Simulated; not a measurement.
input.yaml

```yaml
crystal:
  lattice:
    - [3.1156388923, 0.0, 0.0]
    - [-1.5578194462, 2.6982224298, 0.0]
    - [0.0, 0.0, 10.2143837288]
  atoms:
    - { symbol: Ge, position: [1.0, 1.0, 0.0] }
    - { symbol: Ge, position: [1.0, 1.0, 0.5] }
    - { symbol: Ge, position: [0.3333333333, 0.6666666667, 0.25] }
    - { symbol: Ge, position: [0.6666666667, 0.3333333333, 0.75] }
hamiltonian:
  xc: revpbe
  pseudopotentials:
    kind: paw
    paw:
      Ge: "pseudopotentials/Ge.paw"
basis:
  ecutwfc: 420
  fft_grid_basis: typed
kpoints:
  mp_grid: { grid: [16, 16, 5], shift: [0, 0, 0] }
magnetization:
  spin_polarized: false
scf:
  occupations: { method: fermi_dirac, width: 0.1 }
output:
  stress: true
  write_density: true
  write_potential: true
  elf: true
  volumetric_format: npy
```

Output

```
Engine: dft, aarch64-unknown-linux-gnu
Pseudopotentials: kind: paw
Pseudopotential: Ge, paw, valence charge 14, recommended cutoff 420 eV (normal) 
Functional definition: revPBE
  parameter kappa = 1.245
  parameter beta = 0.06672455060314922
  exchange = pbe_x(kappa = kappa, mu = beta*pi^2/3)
  correlation = pbe_c(beta = beta)
Crystal: 4 atoms, lattice volume = 85.869 Å³
Basis set: ecut = 420 eV, 1655 PW (Γ)
Bands: 34, of which v1, the nominal top of the filled ones, is band 28 counted from 1 (27 counted from 0)
Symmetry: 24 space group operations
Space group: P63/mmc (ITA 194), of the structure as read, at distance tolerance 4.4e-5 Å
k-points: 90 of 1280
Non-local potential: Ge, projectors of the file, l = 0: 2, l = 1: 2, l = 2: 3, l = 3: 1
PAW form: soft (Blöchl's): semilocal exchange-correlation on the pseudo side does not see the compensation charge
PAW frozen core: Ge, regenerated for the run's functional, and the local potential with it (the file was generated under x = pbe(κ = 0.804, μ = 0.2195149727645171), c = pbe(β = 0.06672455060314922))
PAW one-centre angular grid: Ge, 590 points (default); XC on 64 Gauss nodes
Initial density: superposition of atomic densities (neutral atoms: chi_scale 0, normalization atom), corrected by the library's trained network
Initial wavefunctions: pseudopotential atomic-orbital guess
Functional: x = revpbe(κ = 1.245, μ = 0.2195149727645171), c = pbe(β = 0.06672455060314922)
SCF iter   1: F=—  HF=-17194.804806 eV  |F-HF|=—  |Δ(HF+E_count)|=         —  Δρ=2.11e-3  dr2=1.97e-3  ethr=1.77e-3  ⟨swp⟩=5.6  Hψ=11041  notcnv=0
SCF iter   2: F=—  HF=-17194.803214 eV  |F-HF|=—  |Δ(HF+E_count)|=   1.59e-3  Δρ=8.64e-4  dr2=8.47e-4  ethr=3.51e-6  ⟨swp⟩=2.0  Hψ=5874  notcnv=0
SCF iter   3: F=—  HF=-17194.803105 eV  |F-HF|=—  |Δ(HF+E_count)|=   1.09e-4  Δρ=5.96e-4  dr2=3.71e-4  ethr=1.51e-6  ⟨swp⟩=2.0  Hψ=5518  notcnv=0
SCF iter   4: F=—  HF=-17194.803064 eV  |F-HF|=—  |Δ(HF+E_count)|=   4.16e-5  Δρ=2.61e-4  dr2=5.81e-5  ethr=6.62e-7  ⟨swp⟩=1.3  Hψ=3094  notcnv=0
SCF iter   5: F=—  HF=-17194.803057 eV  |F-HF|=—  |Δ(HF+E_count)|=   6.29e-6  Δρ=6.00e-5  dr2=2.06e-6  ethr=1.04e-7  ⟨swp⟩=2.0  Hψ=3559  notcnv=0
SCF iter   6: F=—  HF=-17194.803057 eV  |F-HF|=—  |Δ(HF+E_count)|=   2.04e-7  Δρ=1.43e-5  dr2=1.16e-7  ethr=3.68e-9  ⟨swp⟩=2.0  Hψ=5123  notcnv=0
SCF iter   7: F=-17194.803057 eV  HF=-17194.803057 eV  |F-HF|=7.59e-9  |Δ(HF+E_count)|=   5.65e-8  Δρ=2.75e-6  dr2=8.62e-9  ethr=1.79e-10  ⟨swp⟩=7.8  Hψ=18777  notcnv=0
SCF 1 converged in 7 iterations: F = -17194.803057 eV  dr2 = 8.62e-9
SCF converged after 7 iterations
Free energy (F): -17194.803057 eV
Harris-Foulkes:  -17194.803057 eV  (|F-HF|=7.59e-9)
Internal energy: -17194.730268 eV  (E = F + TS)
E sigma→0 (E₀):  -17194.766662 eV
Entropy (-TS):   -0.072789 eV (-18.197 meV/atom)
Fermi energy:    9.379412 eV
--- Per-component energies (eV) ---
  E_band       = -543.722441
  E_kinetic    = 433.487873
  E_local      = -8916.407809  (includes V_loc(G=0)·N_el)
  E_nonlocal   = 1655.691180
  E_hartree    = 3875.734498
  E_xc         = -299.284136
  E_vxc        = -253.031165  (∫ρ·V_xc dr)
  E_paw        = -8077.422059  (= ΣΔE_a)
  E_vpaw       = -1214.937925  (= ΣTr[D̂ρ^β])
  E_aug_tail   = 0.001241  (compensation charges beyond the density's cutoff)
  E_ewald      = -5866.008865
  E_core_change = -0.522191  (= ΣΔE_core)
  E_smearing   = -0.072789  (= −TS)
  E_closure    = 0.000000  (closes the sum)
  Σ components = -17194.803057   (vs F -17194.803057, Δ=0.00e0)
--- Stress (GPa, compression-positive) ---
       -4.154488       0.000000       0.000000
        0.000000      -4.154488       0.000000
        0.000000       0.000000      -3.368679
  P = ⅓ Tr σ = -3.8926 GPa (-38.926 kbar)
--- Band table (eV; the first three rows and the last of 90) ---
  k-point 0: bands = ["-15.3609", "-15.3603", "-15.3582", "-15.3582", "-15.3541", "-15.3541", "-15.3491", "-15.3491", "-15.3459", "-15.3452", "-15.3386", "-15.3386", "-15.3242", "-15.3242", "-15.3198", "-15.3198", "-15.3008", "-15.3008", "-15.2900", "-15.2900", "-2.7834", "-1.4056", "-1.3908", "1.6867", "4.5527", "10.3365", "10.3394", "15.4299", "15.4299", "16.1136", "16.1136", "16.2515", "16.2515", "17.1397"]
  k-point 1: bands = ["-15.3608", "-15.3604", "-15.3579", "-15.3579", "-15.3546", "-15.3546", "-15.3482", "-15.3482", "-15.3458", "-15.3453", "-15.3398", "-15.3398", "-15.3238", "-15.3238", "-15.3203", "-15.3203", "-15.2995", "-15.2995", "-15.2908", "-15.2908", "-2.7275", "-1.8937", "-0.8009", "1.3372", "5.0124", "8.7835", "11.9719", "15.4639", "15.4639", "15.9284", "15.9284", "16.4533", "16.4533", "16.6058"]
  k-point 2: bands = ["-15.3607", "-15.3605", "-15.3570", "-15.3570", "-15.3557", "-15.3557", "-15.3458", "-15.3458", "-15.3457", "-15.3455", "-15.3426", "-15.3426", "-15.3227", "-15.3227", "-15.3214", "-15.3214", "-15.2965", "-15.2965", "-15.2932", "-15.2932", "-2.5602", "-2.2818", "-0.1140", "0.6314", "6.0480", "7.3396", "13.6418", "15.2595", "15.5639", "15.5639", "15.7229", "15.7229", "16.7051", "16.7051"]
  k-point 89: bands = ["-15.3660", "-15.3655", "-15.3559", "-15.3514", "-15.3393", "-15.3360", "-15.3343", "-15.3332", "-15.3250", "-15.3240", "-15.3221", "-15.3202", "-15.3136", "-15.3119", "-15.3057", "-15.3057", "-15.2939", "-15.2916", "-15.2889", "-15.2885", "2.6933", "2.8486", "3.3742", "3.3752", "6.2391", "6.3153", "6.8005", "7.4044", "7.8355", "8.1759", "8.5533", "8.9189", "11.7576", "12.6125"]
```

Timing: the revPBE equation of state behind this (4 atoms in its input) took 10 s of wall time on 2 threads (processor not recorded). The program was a development build.
